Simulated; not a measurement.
Equation of state of manganese, dhcp

Level of theory: DFT, r2SCAN, plane waves (500 eV) with PAW, scalar-relativistic. (PAW data from PBE, frozen cores regenerated.)

The cell is scaled uniformly from the relaxed one, with fractional coordinates and shape fixed. Energies are extrapolated to zero smearing, pressures are those at the given smearing. Magnetic state: spin not included. It is not the lowest magnetic state of this structure.

```tsv
V (Å³/atom)	E − E₀ (meV/atom)	P (GPa)
9.173	177.0	51.74
9.590	71.8	30.67
10.007	16.0	13.68
10.424	0.0	-0.03
10.840	16.1	-11.09
11.257	58.2	-19.99
11.674	121.1	-27.15
```

(1) Fit a third-order Birch-Murnaghan equation.

Results:

(1) V₀ = 10.41 Å³/atom, B₀ = 309 GPa, B₀′ = 4.3.

Timing: 7 timed runs behind this (r2SCAN equation of state) took 25 to 47 s of wall time each (median 30 s), on one thread of Intel Xeon Platinum 8259CL (Skylake/Cascade Lake). Shared hosts; development build.
